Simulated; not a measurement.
Theory: DFT PBE, scalar-relativistic, plane waves, PAW. Settings: cutoff 420 eV, Γ-centred meshes spaced at most about 0.3 Å⁻¹ (2π included), Gaussian smearing. No spin polarisation.

These are static total energies at zero pressure.

Two forms of HfSn₃Se₈ were relaxed alike.

A.

```cif
data_structure
_symmetry_space_group_name_H-M 'C2/m'
_symmetry_Int_Tables_number 12
_cell_length_a 13.3583
_cell_length_b 7.7119
_cell_length_c 9.7493
_cell_angle_alpha 90.000
_cell_angle_beta 133.172
_cell_angle_gamma 90.000
_cell_volume 732.48
loop_
_atom_site_label
_atom_site_type_symbol
_atom_site_symmetry_multiplicity
_atom_site_Wyckoff_symbol
_atom_site_fract_x
_atom_site_fract_y
_atom_site_fract_z
_atom_site_occupancy
Hf1 Hf 2 a 0.00000 0.00000 0.00000 1
Sn1 Sn 4 e 0.75000 0.25000 0.00000 1
Sn2 Sn 2 b 0.00000 0.50000 0.00000 1
Se1 Se 8 j 0.03049 0.24601 0.22502 1
Se2 Se 4 i 0.77632 0.50000 0.22463 1
Se3 Se 4 i 0.77783 0.00000 0.22273 1
```

B.

```cif
data_structure
_symmetry_space_group_name_H-M 'C2/m'
_symmetry_Int_Tables_number 12
_cell_length_a 14.0706
_cell_length_b 7.7188
_cell_length_c 6.6863
_cell_angle_alpha 90.000
_cell_angle_beta 90.147
_cell_angle_gamma 90.000
_cell_volume 726.18
loop_
_atom_site_label
_atom_site_type_symbol
_atom_site_symmetry_multiplicity
_atom_site_Wyckoff_symbol
_atom_site_fract_x
_atom_site_fract_y
_atom_site_fract_z
_atom_site_occupancy
Hf1 Hf 2 a 0.00000 0.00000 0.00000 1
Sn1 Sn 4 h 0.00000 0.75253 0.50000 1
Sn2 Sn 2 b 0.00000 0.50000 0.00000 1
Se1 Se 8 j 0.88658 0.24575 0.16317 1
Se2 Se 4 i 0.88646 0.00000 0.66840 1
Se3 Se 4 i 0.88794 0.50000 0.66830 1
```

Task: Which arrangement of the elements on these sites is preferred, and by what margin?

Result: They are level within the accuracy (under 1 meV/atom apart). The two share one framework of sites and differ in which element sits where. A has Hf and Sn ordered on cadmium iodide sites, space group C2/m (No. 12), 30.5 Å³/atom and a gap of 0.25 eV on its mesh; B has Hf and Sn ordered on cadmium iodide sites, space group C2/m (No. 12), 30.3 Å³/atom and a gap of 0.20 eV. Counting Se atoms around Hf and Sn (those within 1.25 times the shortest such distance or 1.15 times the sum of covalent radii, 1.27 where that leaves under three), A and B both have Hf 6, Sn 6. Both come from invented guesses. Shaken at random and relaxed again, A came back. The lowest form computed isn't among them: it has Hf and Sn ordered on cadmium iodide sites, space group P-3m1 (No. 164), 29.9 Å³/atom and lies 41 meV/atom below the best shown.

Weakly bound directions are ill-defined at this level, which has no dispersion term (C2/m at 30.5 Å³/atom, C2/m at 30.3 Å³/atom), and this can change margins and order among such cells. Spin–orbit coupling, which can matter for Hf, is left out. Kohn–Sham gaps at this level usually fall short of measured ones. Cells without such a test can be saddle points.
